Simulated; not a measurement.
Theory: DFT PBE, scalar-relativistic, plane waves, PAW. Settings: cutoff 420 eV, Γ-centred meshes spaced at most about 0.3 Å⁻¹, and about 0.25 Å⁻¹ or finer for metals (2π included), Gaussian smearing. No spin polarisation.

Each guess is relaxed in cell and atoms at zero pressure, on a coarse mesh first where it starts far from rest and then on a converged one. The steps can't lower the symmetry of the start, but it can rise. Energies are static (0 K, no zero-point motion).

Two unrelaxed guesses for Si₅Sn:

A.

```yaml
crystal:
  lattice:
    - [4.47473, 0.00000, 0.00000]
    - [-2.23736, 3.87523, 0.00000]
    - [0.00000, 0.00000, 6.34547]
  atoms:
    - { symbol: Si, position: [0.50000, 0.00000, 0.50000] }
    - { symbol: Si, position: [0.00000, 0.50000, 0.50000] }
    - { symbol: Si, position: [0.50000, 0.50000, 0.50000] }
    - { symbol: Si, position: [0.00000, 0.00000, 0.63210] }
    - { symbol: Si, position: [0.00000, 0.00000, 0.36790] }
    - { symbol: Sn, position: [0.00000, 0.00000, 0.00000] }
```

B.

```yaml
crystal:
  lattice:
    - [2.91752, 0.00000, 0.00000]
    - [0.00000, 4.07475, 0.00000]
    - [0.00000, 0.00000, 8.75256]
  atoms:
    - { symbol: Si, position: [0.00000, 0.00000, 0.83333] }
    - { symbol: Si, position: [0.50000, 0.50000, 0.66667] }
    - { symbol: Si, position: [0.00000, 0.00000, 0.50000] }
    - { symbol: Si, position: [0.50000, 0.50000, 0.33333] }
    - { symbol: Si, position: [0.00000, 0.00000, 0.16667] }
    - { symbol: Sn, position: [0.50000, 0.50000, 0.00000] }
```

Problem. Where do they end, and which end is lower?

Solution. B ends lower, by 0.36 eV/atom. A: P6/mmm at 18.3 Å³/atom → P6/mmm at 26.7 Å³/atom; B: Pmmm at 17.3 Å³/atom → Pmmm at 17.1 Å³/atom. Counting Si atoms around Sn (those within 1.25 times the shortest such distance or 1.15 times the sum of covalent radii; the shortest distance is added where it is long for a bond), the end of A has Sn 2 and the end of B has Sn 10 from 3.2 Å. End of A. Conventional cell: a = 4.788 Å, c = 8.057 Å. Around Si on a site of symmetry mmm lie 4 Si at 2.39 Å and 4 Si at 2.72 Å; Si on a site of symmetry 6mm is surrounded by 7 Si at 2.58–2.72 Å and 1 Sn at 2.74 Å; Sn has 2 Si at 2.74 Å. End of B. Conventional cell: a = 3.307 Å, b = 3.365 Å, c = 9.199 Å. Around Si on a site of symmetry mm2 lie 5 Si at 2.49–2.62 Å and 4 Sn at 3.16 Å; around Si on a second site of symmetry mm2 lie 9 Si at 2.62–2.71 Å, 1 Sn at 3.26 Å and 4 Si at 3.31–3.36 Å; around Sn lie 10 Si at 3.16–3.26 Å and 4 Sn at 3.31–3.36 Å; 1 more site not described.

Ends held by symmetry can be saddle points. Neither end is the lowest form computed: that has space group P-3m1 (No. 164) and lies 120 meV/atom below the better end. Even the lowest of the cells shown lies +0.45 eV/atom against the elements. Some types were kept out of the candidates beforehand, so the set may lack a known form.
